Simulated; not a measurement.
Computed with DFT PBE, scalar-relativistic, plane waves, PAW. All cells share a 420 eV cutoff and Γ-centred k meshes spaced at most about 0.3 Å⁻¹ (about 0.25 or finer for metals, 2π included). No spin polarisation in the final relaxations.

All energies are static (0 K, no zero-point motion). All come from trial cells, and lower structures may exist.

Question: Order these relaxed structures of Zr2Al3N by energy, lowest first, with the energy over the lowest of them.
A.

```
Zr Al N
1.0
     2.67025    1.54167    3.88311
    -2.67025    1.54167    3.88311
     0.00000   -3.08334    3.88311
Zr Al N
2 3 1
Cartesian
  0.0000 0.0000 7.2303
  0.0000 0.0000 4.4190
  -1.3351 0.7708 1.9416
  1.3351 0.7708 1.9416
  0.0000 -1.5417 1.9416
  0.0000 0.0000 0.0000
```

B.

```
Zr Al N
1.0
     2.81705    0.00000    0.00000
     0.00000    2.81705    0.00000
     0.00000    0.00000   12.85029
Zr Al N
2 3 1
Direct
  0.50000 0.00000 0.20243
  0.00000 0.50000 0.79757
  0.00000 0.00000 0.40296
  0.00000 0.00000 0.59704
  0.50000 0.50000 0.00000
  0.50000 0.50000 0.50000
```

C.

```
Zr Al N
1.0
     5.27439    0.00000    0.00000
    -2.63720    4.56776    0.00000
     0.00000    0.00000    6.79021
Zr Al N
2 3 1
Direct
  0.00000 0.00000 0.78054
  0.00000 0.00000 0.21946
  0.50000 0.00000 0.00000
  0.00000 0.50000 0.00000
  0.50000 0.50000 0.00000
  0.00000 0.00000 0.50000
```

D.

```
Zr Al N
1.0
     2.63815   -6.95192    0.00000
     2.63815    6.95192    0.00000
     0.00000    0.00000    2.82344
Zr Al N
2 3 1
Cartesian
  2.6382 -2.8092 1.4117
  2.6382 2.8092 1.4117
  2.6382 0.0000 0.0000
  2.6382 -5.6236 1.4117
  2.6382 5.6236 1.4117
  0.0000 0.0000 0.0000
```

Answer: D (0 meV/atom), A (119 meV/atom), C (196 meV/atom), B (427 meV/atom). Forms: D Cmmm; A R-3m; C P6/mmm; B P-4m2. Counting Al or Zr atoms around N (for each partner element, those within 1.25 times its shortest distance or 1.15 times the sum of covalent radii, where it is the nearest in units of that sum or under 1.3; the shortest distance is added where it is long for a bond): D has N 4; A has N 12 from 2.5 Å; C has N 2; B has N 8 from 2.4 Å.

A magnetic state wasn't ruled out in cells without spin, among them P-4m2. Cells relaxed within their symmetry can be saddle points. Some candidate types were left out of the draw beforehand, so a known form may be missing.

Timing: 4 of the runs behind this (PBE cell relaxation; inputs of 6 atoms) took 1.9 to 4.2 min of wall time each, on one thread of Arm Neoverse V2. Launch command: `dft run input.yaml --threads 1 --pin off --max-ram 2560MiB --backend cpu --events-out ev --progress --plain --runs-dir out`. The hosts were shared, and the program was a development build.
